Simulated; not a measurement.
Input

```yaml
crystal:
  lattice:
    - [3.61515771, 0.0, 0.0]
    - [-1.807578855, 3.1308184156, 0.0]
    - [0.0, 0.0, 5.931332994]
  atoms:
    - { symbol: Yb, position: [0.3333333333, 0.6666666667, 0.25] }
    - { symbol: Yb, position: [0.6666666667, 0.3333333333, 0.75] }
hamiltonian:
  xc: pbesol
  pseudopotentials:
    kind: paw
    paw:
      Yb: "pseudopotentials/Yb.paw"
basis:
  ecutwfc: 420
  fft_grid_basis: typed
kpoints:
  mp_grid: { grid: [12, 12, 6], shift: [0, 0, 0] }
magnetization:
  spin_polarized: false
scf:
  occupations: { method: fermi_dirac, width: 0.1 }
  lower_state_search: "off"
output:
  stress: true
  write_density: true
  write_potential: true
  elf: true
  volumetric_format: npy
```

Output

```
Warning: the record states the generating functional pbe (its physics header spells it `PBE`), which answers neither for hamiltonian.xc's functional nor for the pbesol family's — results may be inconsistent (PPs are generated against a specific XC)
band count auto-derived: 30 (N_el = 48.0; filled up to band 24; 29 by the electrons, moments and atoms)
Engine: dft, aarch64-unknown-linux-gnu
Pseudopotentials: kind: paw
Pseudopotential: Yb, paw, valence charge 24, recommended cutoff 420 eV (normal) 
Functional definition: PBEsol
  exchange = pbesol_x
  correlation = pbesol_c
Crystal: 2 atoms, lattice volume = 67.133 Å³
Basis set: ecut = 420 eV, 1303 PW (Γ)
Bands: 30, of which v1, the nominal top of the filled ones, is band 24 counted from 1 (23 counted from 0)
Symmetry: 24 space group operations
Space group: P63/mmc (ITA 194), of the structure as read, at distance tolerance 4.1e-5 Å
k-points: 76 of 864
Non-local potential: Yb, projectors of the file, l = 0: 3, l = 1: 2, l = 2: 2, l = 3: 3
PAW form: soft (Blöchl's): semilocal exchange-correlation on the pseudo side does not see the compensation charge
PAW frozen core: Yb, regenerated for the run's functional, and the local potential with it (the file was generated under x = pbe(κ = 0.804, μ = 0.2195149727645171), c = pbe(β = 0.06672455060314922))
PAW one-centre angular grid: Yb, 590 points (default); XC on 64 Gauss nodes
Initial density: superposition of atomic densities (neutral atoms: chi_scale 0, normalization atom), corrected by the library's trained network
Initial wavefunctions: pseudopotential atomic-orbital guess
Functional: x = pbesol(κ = 0.804, μ = 0.12345679012345678), c = pbesol(β = 0.046)
SCF iter   1: F=—  HF=-27353.087493 eV  |F-HF|=—  |Δ(HF+E_count)|=         —  Δρ=5.51e-3  dr2=1.90e-2  ethr=1.77e-3  ⟨swp⟩=5.6  Hψ=9048  notcnv=0
SCF iter   2: F=—  HF=-27353.078925 eV  |F-HF|=—  |Δ(HF+E_count)|=   8.57e-3  Δρ=3.26e-3  dr2=6.92e-3  ethr=3.97e-5  ⟨swp⟩=2.1  Hψ=4787  notcnv=0
SCF iter   3: F=—  HF=-27353.077731 eV  |F-HF|=—  |Δ(HF+E_count)|=   1.19e-3  Δρ=4.58e-4  dr2=1.38e-4  ethr=1.44e-5  ⟨swp⟩=1.1  Hψ=2319  notcnv=0
SCF iter   4: F=—  HF=-27353.077841 eV  |F-HF|=—  |Δ(HF+E_count)|=   1.10e-4  Δρ=2.39e-4  dr2=4.19e-5  ethr=2.88e-7  ⟨swp⟩=2.1  Hψ=4116  notcnv=0
SCF iter   5: F=—  HF=-27353.077821 eV  |F-HF|=—  |Δ(HF+E_count)|=   1.95e-5  Δρ=2.27e-4  dr2=4.10e-5  ethr=8.73e-8  ⟨swp⟩=2.0  Hψ=4136  notcnv=0
SCF iter   6: F=—  HF=-27353.077822 eV  |F-HF|=—  |Δ(HF+E_count)|=   1.00e-6  Δρ=9.11e-5  dr2=6.06e-6  ethr=8.54e-8  ⟨swp⟩=1.9  Hψ=3553  notcnv=0
SCF iter   7: F=—  HF=-27353.077821 eV  |F-HF|=—  |Δ(HF+E_count)|=   8.20e-7  Δρ=1.89e-5  dr2=2.14e-7  ethr=1.26e-8  ⟨swp⟩=2.5  Hψ=3957  notcnv=0
SCF iter   8: F=-27353.077820 eV  HF=-27353.077821 eV  |F-HF|=2.85e-8  |Δ(HF+E_count)|=   7.60e-7  Δρ=7.43e-6  dr2=2.57e-8  ethr=2.08e-10  ⟨swp⟩=13.4  Hψ=25630  notcnv=0
SCF 1 converged in 8 iterations: F = -27353.077820 eV  dr2 = 2.57e-8
SCF converged after 8 iterations
Free energy (F): -27353.077820 eV
Harris-Foulkes:  -27353.077821 eV  (|F-HF|=2.85e-8)
Internal energy: -27352.896348 eV  (E = F + TS)
E sigma→0 (E₀):  -27352.987084 eV
Entropy (-TS):   -0.181473 eV (-90.736 meV/atom)
Fermi energy:    11.364007 eV
--- Per-component energies (eV) ---
  E_band       = 29.415793
  E_kinetic    = 711.698894
  E_local      = -12285.518741  (includes V_loc(G=0)·N_el)
  E_nonlocal   = 1103.893174
  E_hartree    = 5335.521327
  E_xc         = -324.334518
  E_vxc        = -405.778183  (∫ρ·V_xc dr)
  E_paw        = -14470.320714  (= ΣΔE_a)
  E_vpaw       = 234.062352  (= ΣTr[D̂ρ^β])
  E_aug_tail   = 0.000005  (compensation charges beyond the density's cutoff)
  E_ewald      = -7426.094163
  E_core_change = 2.258388  (= ΣΔE_core)
  E_smearing   = -0.181473  (= −TS)
  E_closure    = -0.000000  (closes the sum)
  Σ components = -27353.077820   (vs F -27353.077820, Δ=0.00e0)
--- Stress (GPa, compression-positive) ---
       -0.735106      -0.000000       0.000000
       -0.000000      -0.735106       0.000000
        0.000000       0.000000      -0.715714
  P = ⅓ Tr σ = -0.7286 GPa (-7.286 kbar)
--- Band table (eV; the first three rows and the last of 76) ---
  k-point 0: bands = ["-40.2776", "-40.2552", "-12.8405", "-12.4747", "-12.4747", "-12.4184", "-12.4184", "-12.4165", "6.0492", "9.4094", "10.7435", "10.7607", "10.7732", "10.8041", "10.8326", "10.8326", "10.8495", "10.8495", "10.8587", "10.8587", "10.9060", "10.9060", "10.9278", "10.9316", "11.8863", "14.2053", "14.2455", "14.2455", "14.8637", "14.8637"]
  k-point 1: bands = ["-40.2761", "-40.2567", "-12.8134", "-12.4709", "-12.4709", "-12.4463", "-12.4222", "-12.4222", "6.2215", "9.0907", "10.7365", "10.7469", "10.7712", "10.8169", "10.8227", "10.8227", "10.8473", "10.8473", "10.8663", "10.8663", "10.9142", "10.9142", "10.9280", "10.9314", "12.0260", "14.0097", "14.1833", "14.1833", "14.7311", "14.7311"]
  k-point 2: bands = ["-40.2720", "-40.2608", "-12.7384", "-12.5266", "-12.4607", "-12.4607", "-12.4325", "-12.4325", "6.7160", "8.3309", "10.7281", "10.7284", "10.7890", "10.8159", "10.8159", "10.8175", "10.8298", "10.8298", "10.8917", "10.8917", "10.9206", "10.9206", "10.9287", "10.9307", "12.3951", "13.5170", "14.1345", "14.1345", "14.4572", "14.4572"]
  k-point 75: bands = ["-40.2490", "-40.2490", "-12.7584", "-12.7584", "-12.6768", "-12.6768", "-12.4963", "-12.4963", "10.6802", "10.6802", "10.7646", "10.7646", "10.8101", "10.8101", "10.8174", "10.8174", "10.8358", "10.8358", "10.8544", "10.8544", "10.8945", "10.8945", "11.5256", "11.5256", "11.5581", "11.5581", "12.1267", "12.1267", "15.1425", "15.1425"]
```

Cost: the PBEsol equation of state behind this (2 atoms in its input) took 7.3 s (wall time) on 2 threads of Arm Neoverse V1. The host was shared with other jobs. The program was a development build.
